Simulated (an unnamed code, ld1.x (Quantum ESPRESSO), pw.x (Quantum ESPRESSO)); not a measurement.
From atom to crystal: TM potential for magnesium

```json
{
 "Element": "Mg",
 "Generator": "ld1.x (Quantum ESPRESSO) 7.5",
 "Type": "norm-conserving Troullier–Martins (Kleinman–Bylander form)",
 "Functional": "PBEsol",
 "Relativity": "scalar-relativistic",
 "Frozen core": "[Ne]",
 "Valence charge": "2",
 "Reference configuration": "3s1.75 3p0 (charge +0.25)",
 "Partial waves": "3s (bound): rc 2.75 bohr; 3p (bound, empty): rc 3.45 bohr; 3d channel at 0.05 Ry: rc 2.60 bohr",
 "Local potential": "the d channel",
 "Core correction": "none"
}
```

Crystal test: sc Mg in pw.x 7.5, no spin, 11³ k-points, Fermi–Dirac smearing 0.01 Ry, cutoffs 35/140 Ry. The reference is all-electron LAPW (unnamed code) with the same functional, mesh and smearing; V0 and B0 come from Birch–Murnaghan fits to the pressures at five volumes. Errors are pseudo minus all-electron; Δ is the rms difference of the E(V) curves that follow from these fits, minima aligned, over ±6 % about the mean V0. Mesh and smearing are coarse, so the numbers serve the comparison and aren't converged zero-temperature values; the lattice is a test structure that the element need not adopt.

All-electron: a0 = 2.996 Å (V0 = 26.90 Å³/atom), B0 = 24.1 GPa.

**Question.** How far does the potential miss the all-electron equation of state?

**Answer.** mean pressure error (GPa): +0.07; a0 (Å): 2.999; a0 error (%): +0.10; B0 error (%): -2.1; Δ (meV/atom): 0.4. The largest radius (3.45 bohr) exceeds half the bond length (2.84 bohr), so the spheres overlap, which is one possible source of error among others.

```tsv
V (Å³/atom)	P all-electron (GPa)	P pseudo (GPa)
25.730	1.17	1.23
26.407	0.46	0.53
27.084	-0.16	-0.09
27.761	-0.71	-0.64
28.438	-1.20	-1.12
```

**Question.** At the middle volume, how do free energy and pressure move when the wave cutoff is lowered (ecutrho kept at four times it)?

**Answer.**

```tsv
cutoff (Ry)	shift of F (meV/atom)	shift of P (GPa)
16	+3.0	-0.07
21	+0.5	-0.00
28	+0.3	-0.00
```

The run at the middle volume (56 k-points, 7 iterations) took about 2.4 s on one core of a shared host (Neoverse-V2, 96 threads, 742 GiB, load 108).
